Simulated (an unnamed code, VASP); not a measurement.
# One calculation of NiO2, two programs

The input INCAR:

```
PREC     = Accurate       # precision mode
ENCUT    = 520            # plane-wave cutoff, eV
EDIFF    = 1E-6           # SCF threshold, eV
ISMEAR   = 0              # smearing method
SIGMA    = 0.1            # smearing width, eV
LREAL    = F              # projectors in reciprocal space
LASPH    = T              # aspherical terms in the spheres
NELM     = 150            # most SCF steps
ALGO     = Normal         # electronic algorithm
ISIF     = 2              # what is computed and relaxed
LWAVE    = F              # write WAVECAR
LCHARG   = T              # write CHGCAR
ISPIN    = 2              # spin polarisation
MAGMOM   = 2 0 0          # initial moments
LORBIT   = 11             # projections on sites
LMAXMIX  = 4              # l up to which the mixer works
GGA      = PE             # functional
LELF     = T              # ELF
LVHAR    = T            
NBANDS   = 22             # bands
```

Contents of KPOINTS:

```
regular mesh
0
Gamma
  4 4 4
```

POSCAR

```
NiO2
1.0
    3.8133694700      0.0000000000      0.0000000000
    0.0000000000      3.8133694700      0.0000000000
    0.0000000000      0.0000000000      3.8133694700
Ni O
1 2
Direct
    0.0000000000      0.0000000000      0.0000000000
    0.5000000000      0.0000000000      0.0000000000
    0.0000000000      0.5000000000      0.0000000000
```

Input for the unnamed code:

```yaml
crystal:
  lattice:
    - [3.81336947, 0.0, 0.0]
    - [0.0, 3.81336947, 0.0]
    - [0.0, 0.0, 3.81336947]
  atoms:
    - { symbol: Ni, position: [0.0, 0.0, 0.0], spin: 2.0 }
    - { symbol: O, position: [0.5, 0.0, 0.0] }
    - { symbol: O, position: [0.0, 0.5, 0.0] }
basis:
  ecutwfc: 420
kpoints:
  mp_grid: { grid: [4, 4, 4] }
hamiltonian:
  xc: pbe
scf:
  occupations: { method: gaussian, width: 0.1 }
  lower_state_search: "off"
output:
  forces: true
  stress: true
  eigenvalues: true
  populations: true
magnetization:
  spin_polarized: true
```

Change from the starting cell: ordered vacancies on the anion sites of rhenium trioxide (P4/mmm, No. 123).

Alike in both runs: task single point; functional PBE; k mesh 4 × 4 × 4; occupations gaussian, width 0.1 eV; collinear spin.

```csv
,VASP,unnamed code
version,VASP 6.6.1,unnamed code
potentials or method,"VASP PAW PBE potentials, release 64 (Ni, O)","scalar-relativistic, plane waves, PAW"
plane-wave cutoff (eV),520,420
valence electrons in the cell,22,30
```

|  | VASP | unnamed code | unnamed code less VASP |
| --- | --- | --- | --- |
| gap on the k mesh at the Fermi level (eV) | none | none | - |
| pressure (GPa) | -12.6 | -13.1 | -0.48 |
| largest component of the traceless stress (GPa) | 12.57 | 13.10 | +0.534 |
| net moment per atom (μB) | 0.96 | 0.96 | 0.000 |
| size of the moment on the site where the two differ most (μB) | 1.17 | 1.20 | +0.028 |

Site moments also hang on the region over which each program counts them. A gap of «none» marks a metal or a gap that the smearing closes. The functional is the same, so the differences come from potentials, cutoffs and numerics. The two sets of potentials don't hold the same shells in valence.

Caveats: the k mesh is coarse (spacing up to 0.41 Å⁻¹), so the values aren't converged; a cell with one magnetic atom can't hold antiferromagnetic order, which such compounds often take; semilocal functionals often make such compounds metallic where correlation or magnetic order opens a gap, which also shifts bond lengths.

Cost of the runs:

- unnamed code: 3.5 s of wall time on 1 thread of an Intel Xeon Platinum 8375C (Ice Lake), started by `dft run input.yaml --threads 1 --pin off --max-ram 2048MiB --backend cpu --events-out ev --progress --plain --runs-dir out`.

Each time is that of a single run on a shared host, so it is rough. A time includes anything else that the run computed. The unnamed code was a development build. These times show the scale of the cost.
